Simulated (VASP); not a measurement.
Ge:

```
CELL_PARAMETERS angstrom
1.70004 0.98152 2.19531
-1.70004 0.98152 2.19531
0.00000 -1.96304 2.19531
ATOMIC_POSITIONS crystal
Ge 0.00000 0.00000 0.00000
```

The cell was built by a generator and needn't be a form met in nature.

```yaml
Program: VASP 6.6.1
Task: relaxation of cell and atoms
Functional: PBE
Potentials_or_basis: VASP PAW PBE potentials, release 64 (Ge_d)
Cutoff: 600 eV
k_mesh: 6 × 6 × 6
Occupations: gaussian, width 0.1 eV
Spin: no spin polarisation
```

At the start: pressure -4.7 GPa; volume 21.98 Å³/atom.

**Question.** Where does the relaxation end?

**Answer.** Over 5 steps the energy falls by 35.0 meV/atom and the volume is 20.04 Å³/atom (-8.8 %); space group R-3m (No. 166, to 0.05 Å).

The path:
```tsv
step	energy change (eV)	largest force (eV/Å)	pressure (GPa)	volume (Å³)
1	0.0000	0.0000	-4.67	21.98
2	-0.0349	0.0000	-0.10	20.00
3	-0.0349	0.0000	0.22	19.98
4	-0.0350	0.0000	-0.56	20.06
5	-0.0350	0.0000	-0.04	20.04
```

Final structure:
```xyz
1
Lattice="1.6497 0.9524 2.1257 -1.6497 0.9524 2.1257 0.0000 -1.9049 2.1257" Properties=species:S:1:pos:R:3 pbc="T T T"
Ge    0.0000    0.0000    0.0000
```

Caveat: the k mesh is coarse (spacing up to 0.39 Å⁻¹), so the values aren't converged.

Cost: the PBE cell relaxation behind this needed 16 s of wall time on one MPI rank of Intel Xeon Platinum 8488C (Sapphire Rapids). The command was `mpirun -np 1 vasp_std > vasp.out`. The host was shared with other jobs, which can slow a run.
